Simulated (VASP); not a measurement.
Set up this calculation in VASP 6.6.1, as the native input.

- Task: single point
- Functional: PBE
- Potentials or basis: VASP PAW PBE potentials, release 64 (Si, S)
- Cutoff: 520 eV
- k mesh: 6 × 6 × 1
- Occupations: gaussian, width 0.1 eV
- Spin: no spin polarisation
- Dipole correction: yes
- Further INCAR settings: ALGO = Fast; EDIFF = 1e-07; NBANDS = 15

The structure of SiS2 lies in POSCAR:

```
SiS2
1.0
    3.5287581344      0.0000000029      0.0000000000
   -1.7643790697      3.0559941867      0.0000000000
    0.0000000000      0.0000000000     29.8661015200
Si S
1 2
Direct
    0.0000000000      0.0000000000      0.2866919255
    0.0000000000      0.0000000000      0.3513790443
    0.6666666667      0.3333333333      0.2474049576
```

The cell was built by a generator and needn't be a form met in nature.

The cell isn't the ideal one: species swapped into a sheet of the AlSe2 type.

One way to write it, as run:

INCAR

```
PREC = Accurate
ENCUT = 520
EDIFF = 1E-7
ISMEAR = 0
SIGMA = 0.1
LREAL = F
LASPH = T
NELM = 100
ALGO = Fast
ISIF = 2
LWAVE = F
LCHARG = T
LDIPOL = T
IDIPOL = 3
DIPOL = 0.5 0.5 0.295
GGA = PE
LELF = T
LVHAR = T
LVACPOTAV = T
NBANDS = 15
```

KPOINTS

```
regular mesh
0
Gamma
  6 6 1
```

Potentials or basis: VASP PAW PBE potentials, release 64 (Si, S).

Launch:

```sh
$ cat potpaw_PBE.64/Si/POTCAR potpaw_PBE.64/S/POTCAR > POTCAR
$ mpirun -np 1 vasp_std > vasp.out
```

Results of the run:

```json
{"Largest force": "0.051 eV/Å", "Band gap on the k mesh": "0.12 eV, direct", "Ionisation potential of the upper face": "5.78 eV"}
```

It took 64 s on 1 thread of Intel(R) Xeon(R) 6975P-C (Granite Rapids), on a shared host, peak memory 0.42 GiB.
